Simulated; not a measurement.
## RuAs (zincblende structure)

Level of theory: DFT, r²SCAN, scalar-relativistic, no spin polarisation; plane waves to 500 eV with PAW datasets, 10×10×10 k-mesh, Gaussian smearing of 0.05 eV. The datasets are the program's generated set soft_2.

```
Ru As
1.0
     0.00000    2.71495    2.71495
     2.71495    0.00000    2.71495
     2.71495    2.71495    0.00000
Ru As
1 1
Direct
  0.00000 0.00000 0.00000
  0.25000 0.25000 0.25000
```

The cell came from substitution into a structure type; no database entry of this phase was matched, which doesn't show that none exists.

The cell above was scaled in volume, its shape and atoms being fixed by the lattice's symmetry. Energies are counted from the cell above.

| V (Å³/atom) | ΔE (meV/atom) | P from the stress (GPa) |
| --- | --- | --- |
| 19.211 | 14.78 | 6.15 |
| 19.611 | 3.55 | 2.90 |
| 20.012 | 0.00 | 0.00 |
| 20.412 | 3.30 | -2.59 |
| 20.812 | 12.73 | -4.91 |
| 21.413 | 36.93 | -7.92 |

Problem. Do the energies and the pressures agree? Compare −ΔE/ΔV between neighbouring points (1 meV/Å³ = 0.1602 GPa) with the mean of their pressures.

Solution. 
```json
{"interval (Å³/atom)": "19.21 to 19.61", "−ΔE/ΔV (GPa)": "4.5", "mean P (GPa)": "4.5"}
{"interval (Å³/atom)": "19.61 to 20.01", "−ΔE/ΔV (GPa)": "1.4", "mean P (GPa)": "1.5"}
{"interval (Å³/atom)": "20.01 to 20.41", "−ΔE/ΔV (GPa)": "-1.3", "mean P (GPa)": "-1.3"}
{"interval (Å³/atom)": "20.41 to 20.81", "−ΔE/ΔV (GPa)": "-3.8", "mean P (GPa)": "-3.7"}
{"interval (Å³/atom)": "20.81 to 21.41", "−ΔE/ΔV (GPa)": "-6.5", "mean P (GPa)": "-6.4"}
```
They differ by 0.05 GPa at most.

Problem. What do the two routes give for V0, B0 and B0′?

Solution. A third-order Birch–Murnaghan fit of the energies: V0 = 20.01 Å³/atom, B0 = 137 GPa, B0′ = 4.7. A polynomial of P in ln V, with B = −dP/d ln V at P = 0: V0 = 20.01 Å³/atom, B0 = 137 GPa, B0′ = 4.6.

B0·V0 = 137.1 GPa × 20.01 Å³ = 17.12 eV/atom sets the scale: near the minimum ΔE ≈ ½ B0 V0 x², with x = V/V0 − 1, and a pressure of 1.4 GPa squeezes the volume by about 1 %. At the ends of the curve: x = −4.0 % predicts 13.7 meV/atom and the run gives 14.8; x = +7.0 % predicts 42.0 meV/atom and the run gives 36.9. Compression costs more and expansion less than the parabola says, since the crystal stiffens as it shrinks; B0′ measures that.

The cell is a metal with an odd number of electrons, and spin polarisation wasn't tried.

Time and hardware: 6 of the runs behind this (r2SCAN single point; inputs of 2 atoms) took 4.3 to 29 s of wall time each (median 4.5 s), on 2 threads of Arm Neoverse V1. Launch command: `dft run input.yaml --threads 2 --pin off --max-ram 2662MiB --backend cpu --events-out ev --progress --plain --runs-dir out`. The hosts were shared with other jobs. The program was a development build.
